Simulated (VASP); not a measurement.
Crystal: ZnF2.

```xyz
3
Lattice="0.0000 2.4927 2.4927 2.4927 0.0000 2.4927 2.4927 2.4927 0.0000" Properties=species:S:1:pos:R:3 pbc="T T T"
Zn    0.0000    0.0000    0.0000
F     1.2463    1.2463    1.2463
F     3.7390    3.7390    3.7390
```

The cell was built by a generator and needn't be a form met in nature.

Base run:

| Quantity | Value |
| --- | --- |
| Program | VASP 6.6.1 |
| Functional | PBE |
| Potentials or basis | VASP PAW PBE potentials, release 64 (Zn, F) |
| Cutoff | 520 eV |
| k mesh | 6 × 6 × 6 |
| Occupations | gaussian, width 0.01 eV |
| Spin | no spin polarisation |

Its results: band gap on the k mesh 3.53 eV, indirect (least direct gap 4.19 eV); pressure 7.7 GPa.

Q: The run is repeated on the same cell with these changes: functional from PBE to HSE06; k mesh from 6 × 6 × 6 to 4 × 4 × 4. What comes out?

A: Band gap on the k mesh 5.84 eV, indirect (least direct gap 6.86 eV); pressure 3.1 GPa.

Several settings changed at once, so the effect can't be laid on one alone.

Caveats: some runs use coarse meshes; the PAW data sets were made with another functional, which shifts forces and pressure a little (some runs).

A k mesh can miss the band edges.

Wall time of the runs with 3 atoms in the input: PBE single point, 21 s; HSE06 single point, 15 min. They ran on one MPI rank of Intel Xeon Platinum 8375C (Ice Lake). Launch command: `mpirun -np 1 vasp_std > vasp.out`. Each time covers all that its run computed. The hosts were shared, so the times are rough.
